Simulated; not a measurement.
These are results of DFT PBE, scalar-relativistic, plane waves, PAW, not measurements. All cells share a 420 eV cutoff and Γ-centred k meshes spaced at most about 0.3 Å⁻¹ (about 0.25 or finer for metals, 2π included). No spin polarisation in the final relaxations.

Temperature and zero-point effects are left out. All come from trial cells, and lower structures may exist.

Problem. Order these relaxed structures of HW₂Br by energy, lowest first, with the energy over the lowest of them.
1.

```
H W Br
1.0
     2.90650    0.00000    0.00000
     0.00000    2.90650    0.00000
     0.00000    0.00000    6.95286
H W Br
1 2 1
Direct
  0.00000 0.00000 0.00000
  0.50000 0.50000 0.82618
  0.50000 0.50000 0.17382
  0.00000 0.00000 0.50000
```

2.

```
H W Br
1.0
     3.05827    0.00000    0.00000
    -1.52913    2.64854    0.00000
     0.00000    0.00000    7.08370
H W Br
1 2 1
Direct
  0.00000 0.00000 0.00000
  0.66667 0.33333 0.17003
  0.66667 0.33333 0.82997
  0.00000 0.00000 0.50000
```

3.

```
H W Br
1.0
     4.73528    0.00000    0.00000
    -2.36764    4.10088    0.00000
     0.00000    0.00000    6.35241
H W Br
2 4 2
Direct
  0.33333 0.66667 0.25000
  0.66667 0.33333 0.75000
  0.33333 0.66667 0.95273
  0.66667 0.33333 0.45273
  0.33333 0.66667 0.54727
  0.66667 0.33333 0.04727
  0.00000 0.00000 0.00000
  0.00000 0.00000 0.50000
```

Solution. 2 (0 meV/atom), 3 (213 meV/atom), 1 (338 meV/atom). Forms: 2 P-6m2; 3 P6_3/mmc; 1 P4/mmm. Counting Br or H atoms around W (for each partner element, those within 1.25 times its shortest distance or 1.15 times the sum of covalent radii, where it is the nearest in units of that sum or under 1.3; a plus sign parts groups by distance over the sum of covalent radii): cell 2 has W 6; cell 3 has W 4; cell 1 has W 4+4. Even the lowest lies +0.91 eV/atom against the elements.

These runs have no spin–orbit coupling, which can matter for W. With hydrogen, zero-point motion can shift such differences by 10 meV/atom or more. A magnetic state wasn't ruled out in cells without spin, among them P-6m2, P4/mmm. Cells relaxed within their symmetry can be saddle points. Some structure types and database cells were kept out of the candidates from the start, so a known form may be missing.

Run times: 3 of the runs behind this (PBE cell relaxation; inputs of 4 to 8 atoms) took 66 to 96 s of wall time each, on one thread of Intel Xeon Platinum 8488C (Sapphire Rapids). Launch command: `dft run input.yaml --threads 1 --pin off --max-ram 2560MiB --backend cpu --events-out ev --progress --plain --runs-dir out`. The hosts were shared with other jobs. The program was a development build.
